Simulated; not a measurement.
# PbF4: a relaxation

This session takes PbF4 and sets out to find the bulk's equilibrium cell.

Computed with an electronic-structure code (DFT PBE, scalar-relativistic, plane waves, PAW, unless a step's input says otherwise).

**1. The structure to begin with**

It takes space group I4/mmm (No. 139, tetragonal). Conventional cell: a = 4.194 Å, b = 4.194 Å, c = 8.233 Å, α = 90.00°, β = 90.00°, γ = 90.00°. Pb (site symmetry 4/mmm) has 6 F at 1.95 to 2.10 Å as nearest neighbours. F (site symmetry mmm) is surrounded by 2 Pb at 2.10 Å. F (site symmetry 4mm) is surrounded by 1 Pb at 1.95 Å.

Coordinates:

```
CELL_PARAMETERS angstrom
-2.09716 2.09716 4.11646
2.09716 -2.09716 4.11646
2.09716 2.09716 -4.11646
ATOMIC_POSITIONS crystal
Pb 0.00000 0.00000 0.00000
F 0.50000 0.00000 0.50000
F 0.00000 0.50000 0.50000
F 0.23700 0.23700 0.00000
F 0.76300 0.76300 0.00000
```

**2. A first look at the start**

File input.yaml:

```yaml
crystal:
  lattice:
    - [-2.0971648524, 2.0971648524, 4.1164646731]
    - [2.0971648524, -2.0971648524, 4.1164646731]
    - [2.0971648524, 2.0971648524, -4.1164646731]
  atoms:
    - { symbol: Pb, position: [0.0, 0.0, 0.0] }
    - { symbol: F, position: [0.5, 0.0, 0.5] }
    - { symbol: F, position: [0.0, 0.5, 0.5] }
    - { symbol: F, position: [0.237, 0.237, 0.0] }
    - { symbol: F, position: [0.763, 0.763, 0.0] }
basis:
  ecutwfc: 420
kpoints:
  mp_grid: { grid: [6, 6, 6] }
hamiltonian:
  xc: pbe
scf:
  occupations: { method: gaussian, width: 0.1 }
output:
  forces: true
  stress: true
  eigenvalues: true
```

Run with:

```sh
> dft run input.yaml --threads 4 --pin off --max-ram 10240MiB --backend cpu --events-out ev --progress --plain --runs-dir out
```

Log (excerpt; [...] marks lines left out):

```text
[...]
SCF converged after 6 iterations
Free energy (F): -15137.664286 eV
[...]
E sigma→0 (E₀):  -15137.664286 eV
Fermi energy:    3.144941 eV
[...]
--- Forces (eV/Å), atoms counted from 1 ---
  atom   1  Pb    -0.00000000     0.00000000     0.00000000
  atom   2  F      0.00000000     0.00000000     0.00000000
  atom   3  F      0.00000000    -0.00000000    -0.00000000
  atom   4  F     -0.00000000     0.00000000     0.97420244
  atom   5  F      0.00000000     0.00000000    -0.97420244
[...]
--- Stress (GPa, compression-positive) ---
       11.686573      -0.000000       0.000000
       -0.000000      11.686573      -0.000000
       -0.000000       0.000000       9.777282
  P = ⅓ Tr σ = 11.0501 GPa (110.501 kbar)
--- Band table (eV; the first three rows and the last of 30) ---
  k-point 0: bands = ["-19.4717", "-19.2420", "-18.7144", "-17.8831", "-12.0230", "-12.0230", "-12.0171", "-11.2123", "-11.0918", "-2.5305", "-2.5305", "-1.7077", "-1.3794", "0.3575", "0.3575", "0.4089", "0.8913", "1.0089", "1.0089", "1.6698", "1.6698", "4.3414", "13.0196", "14.4838", "14.4838"]
[...]
```

It took 0.84 s on 4 threads of Arm Neoverse V2, shared host; peak memory 0.38 GiB.

From the probe: pressure 11.1 GPa, largest force 0.97 eV/Å, gap on this mesh 2.40 eV. With stress or forces this large, a rough relaxation on a coarse mesh goes ahead of the careful one.

**3. Coarse relaxation**

input.yaml, as its differences from that of step 2:

```diff
@@ -23 +23,6 @@
   eigenvalues: true
+relax:
+  adjacent_minimum: "off"
+  f_tol: 0.05
+  max_steps: 80
+  cell: { stress_tol: 0.5 }
```

Run with:

```sh
> dft run input.yaml --threads 4 --pin off --max-ram 10240MiB --backend cpu --events-out ev --progress --plain --runs-dir out
```

Log:

```text
Warning: RAYON_NUM_THREADS=4 ignored (pool sized by the plan → 4); use --threads N
Engine: dft, aarch64-unknown-linux-gnu
Pseudopotentials: kind: paw
Pseudopotential: Pb, paw, valence charge 14, recommended cutoff 420 eV (normal), Pb.paw
Pseudopotential: F, paw, valence charge 7, recommended cutoff 420 eV (normal), F.paw
Functional definition: PBE
  parameter kappa = 0.804
  parameter beta = 0.06672455060314922
  exchange = pbe_x(kappa = kappa, mu = beta*pi^2/3)
  correlation = pbe_c(beta = beta)
Crystal: 5 atoms, lattice volume = 72.419 Å³
Basis set: ecut = 420 eV, 1401 PW (Γ), exchange–correlation on 72×72×72 points (8 copies of the dense FFT grid, shifted against one another)
Bands: 26, of which v1, the nominal top of the filled ones, is band 21 counted from 1 (20 counted from 0)
Symmetry: 16 space group operations
Space group: I4/mmm (ITA 139), of the structure as read, at distance tolerance 4.2e-5 Å
k-points: 30 of 216
Non-local potential: Pb, projectors of the file, l = 0: 2, l = 1: 2, l = 2: 2, l = 3: 2
Non-local potential: F, projectors of the file, l = 0: 2, l = 1: 2, l = 2: 1
PAW form: soft (Blöchl's): semilocal exchange-correlation on the pseudo side does not see the compensation charge
PAW one-centre angular grid: Pb, 590 points (default); XC on 64 Gauss nodes
PAW one-centre angular grid: F, 110 points (default); XC on 64 Gauss nodes
Initial density: superposition of atomic densities (neutral atoms: chi_scale 0, normalization atom), corrected by the library's trained network
Initial wavefunctions: pseudopotential atomic-orbital guess
Functional: x = pbe(κ = 0.804, μ = 0.2195149727645171), c = pbe(β = 0.06672455060314922)
SCF iter   1: F=—  HF=-15137.662645 eV  |F-HF|=—  |Δ(HF+E_count)|=         —  Δρ=2.32e-3  dr2=9.82e-4  ethr=1.77e-3  ⟨swp⟩=6.5  Hψ=3792  notcnv=0
preconditioner: auto → none  [insulator: Δε(μ)=2.405 eV  Ē_g=18.527 eV  σ=0.100 eV  W_gap=1.00  n_scr=14 (ndim 8)  ℏωp=28.3 eV  f_vac=0.162  D(μ)=0.00/eV (n_scr^D=0)  ε∞_Penn≈3.3]
SCF iter   2: F=—  HF=-15137.664138 eV  |F-HF|=—  |Δ(HF+E_count)|=   1.49e-3  Δρ=8.86e-4  dr2=2.43e-4  ethr=2.34e-6  ⟨swp⟩=2.4  Hψ=1607  notcnv=0
SCF iter   3: F=—  HF=-15137.664307 eV  |F-HF|=—  |Δ(HF+E_count)|=   1.69e-4  Δρ=8.33e-4  dr2=2.56e-4  ethr=5.79e-7  ⟨swp⟩=2.0  Hψ=1254  notcnv=0
SCF iter   4: F=—  HF=-15137.664296 eV  |F-HF|=—  |Δ(HF+E_count)|=   1.08e-5  Δρ=1.03e-4  dr2=1.86e-6  ethr=5.79e-7  ⟨swp⟩=2.3  Hψ=1114  notcnv=0
SCF iter   5: F=—  HF=-15137.664286 eV  |F-HF|=—  |Δ(HF+E_count)|=   1.04e-5  Δρ=2.01e-5  dr2=1.00e-7  ethr=4.42e-9  ⟨swp⟩=2.0  Hψ=1297  notcnv=0
SCF iter   6: F=-15137.664286 eV  HF=-15137.664286 eV  |F-HF|=5.59e-9  |Δ(HF+E_count)|=   2.06e-7  Δρ=5.26e-6  dr2=9.11e-9  ethr=2.38e-10  ⟨swp⟩=8.1  Hψ=3510  notcnv=0
SCF 1 converged in 6 iterations: F = -15137.664286 eV  dr2 = 9.11e-9
relax step   1: F+E_penalty+E_count = -15137.66428627 eV  Δ(F+E_penalty+E_count) = +0.000e0 eV  max|allowed force component| = 9.742e-1 eV/Å  Δτ_max = 0.0000 Å  P = +11.050 GPa  Ω = 72.419 Å³  (6 SCF iters, dr2 threshold 1.00e-7 eV, accepted)
Crystal: 5 atoms, lattice volume = 80.183 Å³
Basis set: ecut = 420 eV, 1559 PW (Γ), exchange–correlation on 72×72×72 points (8 copies of the dense FFT grid, shifted against one another)
Initial density: handed on by an earlier stage of this run
Initial wavefunctions: those handed on with the density
iter 1 solved again at ethr=1.86e-4 eV; its pass at ethr=3.10e-3 eV (dr2=7.83e-2 eV) is discarded
SCF iter   1: F=—  HF=-15137.885172 eV  |F-HF|=—  |Δ(HF+E_count)|=         —  Δρ=1.16e-2  dr2=7.50e-2  ethr=1.86e-4  ⟨swp⟩=1.0  Hψ=4590  notcnv=0
preconditioner: auto → none  [insulator: Δε(μ)=2.008 eV  Ē_g=17.643 eV  σ=0.100 eV  W_gap=1.00  n_scr=14 (ndim 8)  ℏωp=26.9 eV  f_vac=0.231  D(μ)=0.00/eV (n_scr^D=0)  ε∞_Penn≈3.3]
SCF iter   2: F=—  HF=-15137.861975 eV  |F-HF|=—  |Δ(HF+E_count)|=   2.32e-2  Δρ=5.52e-3  dr2=1.18e-2  ethr=1.78e-4  ⟨swp⟩=2.2  Hψ=1474  notcnv=0
SCF iter   3: F=—  HF=-15137.862373 eV  |F-HF|=—  |Δ(HF+E_count)|=   3.98e-4  Δρ=4.12e-3  dr2=1.00e-2  ethr=2.81e-5  ⟨swp⟩=2.0  Hψ=1477  notcnv=0
SCF iter   4: F=—  HF=-15137.860445 eV  |F-HF|=—  |Δ(HF+E_count)|=   1.93e-3  Δρ=1.28e-3  dr2=3.75e-4  ethr=2.39e-5  ⟨swp⟩=2.3  Hψ=1264  notcnv=0
SCF iter   5: F=—  HF=-15137.860567 eV  |F-HF|=—  |Δ(HF+E_count)|=   1.22e-4  Δρ=4.64e-4  dr2=8.15e-5  ethr=8.92e-7  ⟨swp⟩=2.0  Hψ=1332  notcnv=0
SCF iter   6: F=—  HF=-15137.860560 eV  |F-HF|=—  |Δ(HF+E_count)|=   7.23e-6  Δρ=8.11e-5  dr2=1.69e-6  ethr=1.94e-7  ⟨swp⟩=2.1  Hψ=1051  notcnv=0
SCF iter   7: F=-15137.860561 eV  HF=-15137.860561 eV  |F-HF|=1.63e-8  |Δ(HF+E_count)|=   1.49e-6  Δρ=8.90e-6  dr2=3.31e-8  ethr=1.19e-9  ⟨swp⟩=8.6  Hψ=3832  notcnv=0
SCF 2 converged in 7 iterations: F = -15137.860561 eV  dr2 = 3.31e-8
relax step   2: F+E_penalty+E_count = -15137.86056117 eV  Δ(F+E_penalty+E_count) = -1.963e-1 eV  max|allowed force component| = 7.482e-3 eV/Å  Δτ_max = 0.0182 Å  P = -0.328 GPa  Ω = 80.183 Å³  energy of the carried Pulay correction = -2.949e-2 eV  (7 SCF iters, dr2 threshold 5.00e-7 eV, accepted)
Initial wavefunctions: pseudopotential atomic-orbital guess (no wavefunctions were taken with the density)
iter 1 solved again at ethr=9.86e-7 eV; its pass at ethr=3.10e-3 eV (dr2=4.14e-4 eV) is discarded
SCF iter   1: F=—  HF=-15137.917901 eV  |F-HF|=—  |Δ(HF+E_count)|=         —  Δρ=1.67e-3  dr2=3.40e-4  ethr=9.86e-7  ⟨swp⟩=3.0  Hψ=5531  notcnv=0
preconditioner: auto → none  [insulator: Δε(μ)=2.000 eV  Ē_g=17.717 eV  σ=0.100 eV  W_gap=1.00  n_scr=14 (ndim 8)  ℏωp=26.9 eV  f_vac=0.212  D(μ)=0.00/eV (n_scr^D=0)  ε∞_Penn≈3.3]
SCF iter   2: F=—  HF=-15137.920299 eV  |F-HF|=—  |Δ(HF+E_count)|=   2.40e-3  Δρ=6.97e-4  dr2=1.24e-4  ethr=8.09e-7  ⟨swp⟩=2.0  Hψ=1410  notcnv=0
SCF iter   3: F=—  HF=-15137.920947 eV  |F-HF|=—  |Δ(HF+E_count)|=   6.48e-4  Δρ=4.01e-4  dr2=2.79e-5  ethr=2.96e-7  ⟨swp⟩=2.0  Hψ=1086  notcnv=0
SCF iter   4: F=—  HF=-15137.921132 eV  |F-HF|=—  |Δ(HF+E_count)|=   1.84e-4  Δρ=1.34e-4  dr2=9.83e-6  ethr=6.65e-8  ⟨swp⟩=2.0  Hψ=1363  notcnv=0
SCF iter   5: F=—  HF=-15137.921134 eV  |F-HF|=—  |Δ(HF+E_count)|=   2.33e-6  Δρ=2.98e-5  dr2=2.66e-7  ethr=2.34e-8  ⟨swp⟩=2.2  Hψ=1125  notcnv=0
SCF iter   6: F=—  HF=-15137.921134 eV  |F-HF|=—  |Δ(HF+E_count)|=   1.22e-7  Δρ=8.26e-6  dr2=1.67e-8  ethr=6.34e-10  ⟨swp⟩=2.7  Hψ=1395  notcnv=0
SCF iter   7: F=-15137.921134 eV  HF=-15137.921134 eV  |F-HF|=5.64e-11  |Δ(HF+E_count)|=   7.66e-8  Δρ=5.09e-7  dr2=1.31e-10  ethr=1.19e-11  ⟨swp⟩=5.3  Hψ=3085  notcnv=0
SCF 3 converged in 7 iterations: F = -15137.921134 eV  dr2 = 1.31e-10
relax step   3: F+E_penalty+E_count = -15137.92113411 eV  Δ(F+E_penalty+E_count) = -6.057e-2 eV  max|allowed force component| = 9.678e-3 eV/Å  Δτ_max = 0.0000 Å  P = +1.081 GPa  Ω = 80.183 Å³  stress off target by 1.28e0 GPa  SCF on the basis re-selected at this cell (its energy is not comparable with the rows above)  (7 SCF iters)
basis re-selected at this cell: Δ(F+E_penalty+E_count) = -6.057e-2 eV, ΔP = +1.409 GPa vs the last step (what re-selecting the basis moved, of the pressure what is left beyond the Pulay correction that the steps carried, after the strain that the cell walked since its last selection, with what the two solves' SCF thresholds leave and, on support functions, any second-order correction that the steps lacked; it is no measure of the basis error at this ecutwfc). This SCF's stress stands 1.28e0 GPa from its target on what of the cell is left free (relax.cell.stress_tol is 5.00e-1 GPa) and its largest allowed force component is 9.68e-3 eV/Å (relax.f_tol is 5.00e-2 eV/Å): not within both, so this SCF does not close the relaxation
Crystal: 5 atoms, lattice volume = 81.678 Å³
Basis set: ecut = 420 eV, 1599 PW (Γ), exchange–correlation on 72×72×72 points (8 copies of the dense FFT grid, shifted against one another)
iter 1 solved again at ethr=9.87e-6 eV; its pass at ethr=3.10e-3 eV (dr2=4.15e-3 eV) is discarded
SCF iter   1: F=—  HF=-15137.920910 eV  |F-HF|=—  |Δ(HF+E_count)|=         —  Δρ=5.90e-3  dr2=4.02e-3  ethr=9.87e-6  ⟨swp⟩=2.0  Hψ=4312  notcnv=0
preconditioner: auto → none  [insulator: Δε(μ)=2.001 eV  Ē_g=17.624 eV  σ=0.100 eV  W_gap=1.00  n_scr=14 (ndim 8)  ℏωp=26.6 eV  f_vac=0.228  D(μ)=0.00/eV (n_scr^D=0)  ε∞_Penn≈3.3]
SCF iter   2: F=—  HF=-15137.920852 eV  |F-HF|=—  |Δ(HF+E_count)|=   5.82e-5  Δρ=2.77e-3  dr2=8.66e-4  ethr=9.58e-6  ⟨swp⟩=2.7  Hψ=1335  notcnv=0
SCF iter   3: F=—  HF=-15137.921237 eV  |F-HF|=—  |Δ(HF+E_count)|=   3.85e-4  Δρ=1.62e-3  dr2=1.23e-3  ethr=2.06e-6  ⟨swp⟩=2.0  Hψ=1408  notcnv=0
SCF iter   4: F=—  HF=-15137.921018 eV  |F-HF|=—  |Δ(HF+E_count)|=   2.18e-4  Δρ=3.89e-4  dr2=2.27e-5  ethr=2.06e-6  ⟨swp⟩=2.0  Hψ=1093  notcnv=0
SCF iter   5: F=—  HF=-15137.920991 eV  |F-HF|=—  |Δ(HF+E_count)|=   2.71e-5  Δρ=6.81e-5  dr2=1.76e-6  ethr=5.42e-8  ⟨swp⟩=2.0  Hψ=1140  notcnv=0
SCF iter   6: F=-15137.920991 eV  HF=-15137.920991 eV  |F-HF|=3.85e-8  |Δ(HF+E_count)|=   1.88e-7  Δρ=2.04e-5  dr2=1.18e-7  ethr=1.19e-9  ⟨swp⟩=7.0  Hψ=3556  notcnv=0
SCF 4 converged in 6 iterations: F = -15137.920991 eV  dr2 = 1.18e-7
relax step   4: F+E_penalty+E_count = -15137.92099100 eV  Δ(F+E_penalty+E_count) = +1.431e-4 eV  max|allowed force component| = 2.004e-2 eV/Å  Δτ_max = 0.0206 Å  P = +0.379 GPa  Ω = 81.678 Å³  energy of the carried Pulay correction = -6.061e-3 eV  (6 SCF iters, dr2 threshold 5.00e-7 eV, accepted)
iter 1 solved again at ethr=5.92e-8 eV; its pass at ethr=3.10e-3 eV (dr2=2.49e-5 eV) is discarded
SCF iter   1: F=—  HF=-15137.926692 eV  |F-HF|=—  |Δ(HF+E_count)|=         —  Δρ=2.64e-4  dr2=6.82e-6  ethr=5.92e-8  ⟨swp⟩=3.9  Hψ=6101  notcnv=0
preconditioner: auto → none  [insulator: Δε(μ)=1.997 eV  Ē_g=17.633 eV  σ=0.100 eV  W_gap=1.00  n_scr=14 (ndim 8)  ℏωp=26.6 eV  f_vac=0.225  D(μ)=0.00/eV (n_scr^D=0)  ε∞_Penn≈3.3]
SCF iter   2: F=—  HF=-15137.927168 eV  |F-HF|=—  |Δ(HF+E_count)|=   4.76e-4  Δρ=1.18e-4  dr2=2.58e-6  ethr=1.62e-8  ⟨swp⟩=2.0  Hψ=1410  notcnv=0
SCF iter   3: F=—  HF=-15137.927301 eV  |F-HF|=—  |Δ(HF+E_count)|=   1.33e-4  Δρ=6.43e-5  dr2=4.96e-7  ethr=6.14e-9  ⟨swp⟩=2.0  Hψ=1101  notcnv=0
SCF iter   4: F=—  HF=-15137.927345 eV  |F-HF|=—  |Δ(HF+E_count)|=   4.36e-5  Δρ=1.58e-5  dr2=1.34e-7  ethr=1.18e-9  ⟨swp⟩=2.0  Hψ=1380  notcnv=0
SCF iter   5: F=—  HF=-15137.927345 eV  |F-HF|=—  |Δ(HF+E_count)|=   2.98e-7  Δρ=4.66e-6  dr2=6.36e-9  ethr=3.20e-10  ⟨swp⟩=2.0  Hψ=1067  notcnv=0
SCF iter   6: F=-15137.927345 eV  HF=-15137.927345 eV  |F-HF|=1.14e-8  |Δ(HF+E_count)|=   1.33e-7  Δρ=1.32e-6  dr2=3.48e-10  ethr=1.19e-11  ⟨swp⟩=5.1  Hψ=3006  notcnv=0
SCF 5 converged in 6 iterations: F = -15137.927345 eV  dr2 = 3.48e-10
relax step   5: F+E_penalty+E_count = -15137.92734511 eV  Δ(F+E_penalty+E_count) = -6.354e-3 eV  max|allowed force component| = 1.950e-2 eV/Å  Δτ_max = 0.0000 Å  P = +0.426 GPa  Ω = 81.678 Å³  stress off target by 4.99e-1 GPa  SCF on the basis re-selected at this cell (its energy is not comparable with the rows above)  (6 SCF iters)
basis re-selected at this cell: Δ(F+E_penalty+E_count) = -6.354e-3 eV, ΔP = +0.047 GPa vs the last step (what re-selecting the basis moved, of the pressure what is left beyond the Pulay correction that the steps carried, after the strain that the cell walked since its last selection, with what the two solves' SCF thresholds leave and, on support functions, any second-order correction that the steps lacked; it is no measure of the basis error at this ecutwfc). This SCF's stress stands 4.99e-1 GPa from its target on what of the cell is left free (relax.cell.stress_tol is 5.00e-1 GPa) and its largest allowed force component is 1.95e-2 eV/Å (relax.f_tol is 5.00e-2 eV/Å): within both
SCF converged after 6 iterations
Free energy (F): -15137.927345 eV
Harris-Foulkes:  -15137.927345 eV  (|F-HF|=1.14e-8)
Internal energy: -15137.927345 eV  (E = F + TS)
E sigma→0 (E₀):  -15137.927345 eV
Fermi energy:    1.512747 eV
--- Per-component energies (eV) ---
  E_band       = -316.684021
  E_kinetic    = 1111.266700
  E_local      = -3937.880386  (includes V_loc(G=0)·N_el)
  E_nonlocal   = 649.763231
  E_hartree    = 1505.521987
  E_xc         = -531.848972
  E_vxc        = -531.764415  (∫ρ·V_xc dr)
  E_paw        = -11220.480976  (= ΣΔE_a)
  E_vpaw       = -619.121253  (= ΣTr[D̂ρ^β])
  E_aug_tail   = 0.008176  (compensation charges beyond the density's cutoff)
  E_ewald      = -2714.277105
  E_smearing   = -0.000000  (= −TS)
  E_closure    = -0.000000  (closes the sum)
  Σ components = -15137.927345   (vs F -15137.927345, Δ=0.00e0)
--- Forces (eV/Å), atoms counted from 1 ---
  atom   1  Pb     0.00000000     0.00000000     0.00000000
  atom   2  F      0.00000000     0.00000000     0.00000000
  atom   3  F      0.00000000    -0.00000000    -0.00000000
  atom   4  F     -0.00000000     0.00000000    -0.01950338
  atom   5  F      0.00000000    -0.00000000     0.01950338
  max |Σ_I F_I| component: 4.24e-21 eV/Å
--- Stress (GPa, compression-positive) ---
        0.499040       0.000000       0.000000
        0.000000       0.499040       0.000000
        0.000000      -0.000000       0.279061
  P = ⅓ Tr σ = 0.4257 GPa (4.257 kbar)
--- Band table (eV; the first three rows and the last of 30) ---
  k-point 0: bands = ["-20.1253", "-19.9090", "-19.8164", "-19.1913", "-13.4969", "-13.4969", "-13.4962", "-12.8480", "-12.8391", "-3.3848", "-3.1888", "-3.1888", "-2.3624", "-0.5144", "-0.5144", "-0.4610", "-0.2340", "-0.2340", "-0.2302", "0.2827", "0.2827", "2.5096", "11.1957", "12.2254", "12.2254", "13.1975"]
  k-point 1: bands = ["-20.0416", "-19.8541", "-19.7941", "-19.2104", "-13.5085", "-13.5035", "-13.5012", "-13.1230", "-12.9401", "-5.0074", "-2.6035", "-2.2381", "-1.5137", "-0.7114", "-0.6717", "-0.4065", "-0.2654", "-0.0575", "-0.0116", "0.0157", "0.2884", "3.0563", "11.0029", "11.3857", "12.6234", "12.6852"]
  k-point 2: bands = ["-19.8806", "-19.7365", "-19.7322", "-19.2483", "-13.6486", "-13.5336", "-13.5167", "-13.5098", "-13.1444", "-6.1656", "-1.9629", "-1.3457", "-0.9701", "-0.9532", "-0.6316", "-0.3550", "-0.1738", "-0.1621", "0.1919", "0.2762", "0.3139", "4.4707", "9.7636", "10.1135", "11.6752", "13.6146"]
  k-point 29: bands = ["-20.0442", "-19.9113", "-19.7495", "-19.3532", "-13.4958", "-13.4910", "-13.4910", "-12.8469", "-12.8390", "-3.6673", "-3.2796", "-3.2796", "-1.7591", "-0.8132", "-0.6300", "-0.6300", "-0.3837", "-0.1446", "-0.1446", "0.4141", "0.4141", "3.1117", "10.2485", "12.4910", "12.4910", "12.5957"]
--- Relaxed structure (3 steps of the walk, 3 accepted, 2 SCFs on fresh bases) ---
  F+E_penalty+E_count = -15137.92734511 eV   max|allowed force component| = 1.950e-2 eV/Å   (the final SCF, on the basis selected at the relaxed cell)
  cell:  # Å, volume = 81.6776 Å³
    - [-2.1830374381823154, 2.1830374381823154, 4.284703259317794]
    - [2.1830374381823154, -2.1830374381823154, 4.284703259317794]
    - [2.1830374381823154, 2.1830374381823154, -4.284703259317794]
  atoms:
    - { symbol: Pb, position: [-8.428219910705238e-20, -8.428219910705201e-20, 3.5320576317921103e-34] }
    - { symbol: F, position: [0.49999999999999994, -8.428219910705203e-20, 0.49999999999999994] }
    - { symbol: F, position: [-8.42821991070524e-20, 0.49999999999999994, 0.49999999999999994] }
    - { symbol: F, position: [0.23227914852172607, 0.23227914852172607, -5.698070630041222e-34] }
    - { symbol: F, position: [0.7677208514782741, 0.7677208514782741, -4.783308598650822e-34] }
```

Run time: 4.8 s. Hardware: 4 threads of Arm Neoverse V2, shared host; peak memory 0.4 GiB.

Relaxation path:

```csv
step,E - E(step 1) (eV/cell),largest force component (eV/Å),pressure (GPa),volume (Å³)
1,0.0000,0.9742,11.05,72.42
2,-0.1963,0.0075,-0.33,80.18
3,-0.2568,0.0097,1.08,80.18
4,-0.2567,0.0200,0.38,81.68
5,-0.2631,0.0195,0.43,81.68
```

Step 1 is the start. Steps 3, 5 each repeat the geometry before them on a plane-wave basis chosen anew, so the energy can jump there without any move.

Lengths and angles in the start's conventional setting:

|  | before | after | change |
| --- | --- | --- | --- |
| a (Å) | 4.194 | 4.366 | +4.1 % |
| b (Å) | 4.194 | 4.366 | +4.1 % |
| c (Å) | 8.233 | 8.569 | +4.1 % |
| volume (Å³/atom) | 14.48 | 16.34 | +12.8 % |
| shortest distance (Å) | 1.951 | 1.990 | +2.0 % |
| space group (0.01 Å) | I4/mmm | I4/mmm | same |

The end holds layers, chains or molecules that no bond joins, and this functional has no dispersion term, so the space between them comes out too large.

The run keeps the 16 symmetry operations of the start, so it could not have lowered the symmetry.

[end of part 1 of 3]
